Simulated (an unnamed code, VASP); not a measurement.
Two plane-wave programs on TiB4

File INCAR:

```
SYSTEM = TiB4
  PREC = Accurate
  ENCUT = 600
  EDIFF = 1E-6
  ISMEAR = 0
  SIGMA = 0.1
  LREAL = .FALSE.
  LASPH = .TRUE.
  NELM = 100
  ALGO = Normal
  ISIF = 3
  LWAVE = .FALSE.
  LCHARG = .FALSE.
  GGA = PE
  IBRION = 2
  NSW = 90
  EDIFFG = -0.04
```

KPOINTS

```
regular mesh
0
G
  4 4 4
  0 0 0
```

The input POSCAR:

```
TiB4
1.0
    3.8144192200      0.0000000000      0.0000000000
    0.0000000000      3.8144192200      0.0000000000
    0.0000000000      0.0000000000      3.8144192200
Ti B
1 4
Direct
    0.0000000000      0.0000000000      0.0000000000
    0.5000000000      0.0000000000      0.0000000000
    0.0000000000      0.5000000000      0.0000000000
    0.0000000000      0.0000000000      0.5000000000
    0.5000000000      0.5000000000      0.5000000000
```

Input for the unnamed code:

```yaml
crystal:
  lattice:
    - [3.81441922, 0.0, 0.0]
    - [0.0, 3.81441922, 0.0]
    - [0.0, 0.0, 3.81441922]
  atoms:
    - { symbol: Ti, position: [0.0, 0.0, 0.0] }
    - { symbol: B, position: [0.5, 0.0, 0.0] }
    - { symbol: B, position: [0.0, 0.5, 0.0] }
    - { symbol: B, position: [0.0, 0.0, 0.5] }
    - { symbol: B, position: [0.5, 0.5, 0.5] }
basis:
  ecutwfc: 420
kpoints:
  mp_grid: { grid: [4, 4, 4] }
hamiltonian:
  xc: pbe
scf:
  occupations: { method: gaussian, width: 0.1 }
  lower_state_search: "off"
output:
  forces: true
  stress: true
  eigenvalues: true
relax:
  adjacent_minimum: "off"
  f_tol: 0.04
  max_steps: 70
  cell: { stress_tol: 0.4 }
```

Alike in both runs: task relaxation of cell and atoms; functional PBE; k mesh 4 × 4 × 4; occupations gaussian, width 0.1 eV; no spin polarisation.

```csv
,VASP,unnamed code
version,VASP 6.6.1,unnamed code
potentials or method,"VASP PAW PBE potentials, release 64 (Ti_sv, B)","scalar-relativistic, plane waves, PAW"
plane-wave cutoff (eV),600,420
valence electrons in the cell,24,24
```

```csv
,VASP,unnamed code,unnamed code less VASP
"gap on the k mesh at the Fermi level, each at its own relaxed structure (eV)",none,none,-
relaxed volume (Å³/atom),14.96,14.92,-0.034
relaxed cell length with the largest relative difference (Å),4.213,4.210,-0.0032
energy change over the relaxation (meV/atom),-203,-211,-7.8
```

A gap of «none» marks a metal or a gap that the smearing closes.

Caveats: the k mesh is coarse (spacing up to 0.41 Å⁻¹), so the values aren't converged; the volume moved by over 15 % (VASP).

Cost of the runs:

|  | unnamed code | VASP |
| --- | --- | --- |
| wall time | 7.3 s | not given |
| run on | 1 thread | 1 core |
| processor | Arm Neoverse V1 | Intel Xeon Platinum 8488C (Sapphire Rapids) |
| launch command | `dft run input.yaml --threads 1 --pin off --max-ram 2560MiB --backend cpu --events-out ev --progress --plain --runs-dir out` | `mpirun -np 1 vasp_std > vasp.out` |

Each run was timed once on a shared host, so it is rough. The unnamed code's time covers its whole relaxation, of 7 steps. The unnamed code was a development build. These times show the scale of the cost.
